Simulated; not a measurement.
**What DFT gives for NaYSe2**

```yaml
crystal:
  lattice:
    - [4.14522, 0.00000, 0.00000]
    - [-2.07261, 3.58987, 0.00000]
    - [-2.07261, 1.19662, 6.93138]
  atoms:
    - { symbol: Y, position: [0.50000, 0.50000, 0.50000] }
    - { symbol: Na, position: [0.00000, 0.00000, 0.00000] }
    - { symbol: Se, position: [0.24260, 0.75740, 0.72780] }
    - { symbol: Se, position: [0.75740, 0.24260, 0.27220] }
```

Level: r2SCAN, no spin polarisation; 500 eV; 7×7×7 Γ-centred mesh; fermi-dirac occupations (width 0.0544 eV); the program, fixed geometry.

Question: Which orbitals make up the band edges?

Answer: Within 0.7 eV of the edges, the states project mainly on Se p (95 %) below the gap and on Y d (81 %) above it.

Question: What does the stress say?

Answer: The pressure is 0.0 GPa (compression positive), so with the atoms held at these fractions the cell is close to zero pressure.

Question: Where is the largest force?

Answer: The largest is on Se3 (and as large on other atoms): 0.15 eV/Å, components (0.00, 0.00, 0.15). It makes 123° with the line to a nearest neighbour, Y1 at 2.87 Å.

Question: What is the band gap?

Answer: The gap is 2.35 eV, indirect (the least direct gap found is 3.29 eV). A semilocal functional usually gives too small a gap.

Origin: a known structure type with other elements, at an estimated volume, so it need not be a known compound.

Time and hardware: the run behind this (4 atoms in its input) took 34 s on one thread (processor not recorded). The program was a development build.
